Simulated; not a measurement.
Computed with DFT PBE, scalar-relativistic, plane waves, PAW. Settings: cutoff 420 eV, Γ-centred meshes spaced at most about 0.3 Å⁻¹, and about 0.25 Å⁻¹ or finer for metals (2π included), Gaussian smearing. No spin polarisation.

Temperature and zero-point effects are left out.

Two relaxed structures of ZrTiSi4:

A.

```xyz
6
Lattice="3.6286 0.0000 0.0000 0.0000 1.8115 7.1149 0.0000 -1.8115 7.1149" Properties=species:S:1:pos:R:3 pbc="T T T"
Zr    1.8143    0.0000   12.7181
Ti    0.0000    0.0000    1.4637
Si    0.0000    0.0000    6.4442
Si    1.8143    0.0000    8.0307
Si    0.0000    0.0000   10.5735
Si    1.8143    0.0000    3.4592
```

B.

```xyz
6
Lattice="0.0000 4.2567 4.3954 2.4855 0.0000 4.3954 2.4855 4.2567 0.0000" Properties=species:S:1:pos:R:3 pbc="T T T"
Zr    2.4855    4.2567    4.3954
Ti    3.7282    6.3850    6.5931
Si    1.2427    0.7954    2.1977
Si    1.2427    3.4613    2.1977
Si    2.4855    1.3647    4.3954
Si    2.4855    7.1487    4.3954
```

Problem. Which form is favoured at zero pressure, and by what margin per atom?

Solution. A is lower, by 76 meV/atom. A has space group Amm2 (No. 38), 15.6 Å³/atom and no gap on its mesh; B has space group F222 (No. 22), 15.5 Å³/atom and no gap. Counting Si atoms around Ti and Zr (those within 1.25 times the shortest such distance or 1.15 times the sum of covalent radii), A and B both have Zr 10, Ti 10. A holds Si–Si chains (shortest 2.41 Å); in B the shortest Si–Si distance is 2.59 Å, near bonding range too. Both come from invented guesses. Shaken at random and relaxed again, A came back. Checks on A: no imaginary mode at Γ (other wave vectors untested).

Cells without such a test can be saddle points.
